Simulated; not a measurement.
**Polymorphs of InGaP2**

Theory: DFT PBE, scalar-relativistic, plane waves, PAW. Settings: cutoff 420 eV, Γ-centred meshes spaced at most about 0.3 Å⁻¹, and about 0.25 Å⁻¹ or finer for metals (2π included), Gaussian smearing. No spin polarisation.

Formation energies are uncorrected and refer to the elements' standard structures at the same level. The references include black phosphorus.

All energies are static (0 K, no zero-point motion). Larger cells and other orderings weren't all tried, so the list isn't exhaustive. Kohn–Sham gaps at this level usually fall short of measured ones. The reference form of P is held partly by dispersion forces, which this level lacks.

Invented guesses and database cells were relaxed alike, and ends that match in structure were merged. ΔE counts from the first row. Coordination counts P atoms around Ga and In (those within 1.25 times the shortest such distance or 1.15 times the sum of covalent radii; the shortest distance is added where it is long for a bond). The ends were matched against large subsets of the Crystallography Open Database and the Materials Project, so a missing match doesn't prove that a structure is unreported.

```tsv
#	reached from	type and space group	atoms	Å³/atom	coordination	ΔE (meV/atom)	gap on mesh (eV)	in databases
1	In and Ga ordered on zinc blende sites	P-4m2 (No. 115)	4	23.6	In 4, Ga 4	0	0.76	no match
2	a Materials Project cell	R3m (No. 160)	4	23.6	In 4, Ga 4	11	0.53	Materials Project
3	In and Ga ordered on wurtzite sites	P3m1 (No. 156)	4	23.6	In 4, Ga 4	19	0.50	no match
4	In and Ga ordered on rock salt sites	P4/mmm (No. 123)	4	19.4	In 6, Ga 6	351	0.00	no match
5	random cell	P6/mmm (No. 191)	4	18.8	In 2, Ga 2	648	0.00	no match
6	random cell	Immm (No. 71)	4	26.7	In 2, Ga 4	758	0.00	no match
7	random cell	Pmmm (No. 47)	4	28.2	In 4 from 3.0 Å, Ga 4 from 3.6 Å	825	0.00	no match
```

The lowest: Space group P-4m2 (No. 115), tetragonal, a = 4.042 Å, c = 5.766 Å. In has 4 P at 2.55 Å; Ga is surrounded by 4 P at 2.41 Å; around P lie 2 Ga at 2.41 Å and 2 In at 2.55 Å. Its energy over the elements is −0.313 eV/atom. Whether it is stable depends on the other phases of the system, which aren't compared here. It is an invented cell; the lowest one relaxed from a database has In and Ga ordered on zinc blende sites, space group R3m (No. 160) and lies 11 meV/atom higher.

```
CELL_PARAMETERS angstrom
4.04244 0.00000 0.00000
0.00000 4.04244 0.00000
0.00000 0.00000 5.76632
ATOMIC_POSITIONS crystal
In 0.00000 0.00000 0.00000
Ga 0.50000 0.50000 0.50000
P 0.00000 0.50000 0.72917
P 0.50000 0.00000 0.27083
```

The second: Space group R3m (No. 160), trigonal, a = 4.053 Å, c = 19.936 Å. In is surrounded by 4 P at 2.53–2.58 Å; Ga has 4 P at 2.38–2.45 Å; P on its first site has 1 Ga at 2.38 Å and 3 In at 2.53 Å; P on its second site is surrounded by 3 Ga at 2.45 Å and 1 In at 2.58 Å. Counting P atoms around Ga and In, the first and the second both have In 4, Ga 4. Cells relaxed within their symmetry can be saddle points. Some structure types and database cells were kept out of the candidates from the start, so a known form may be missing.
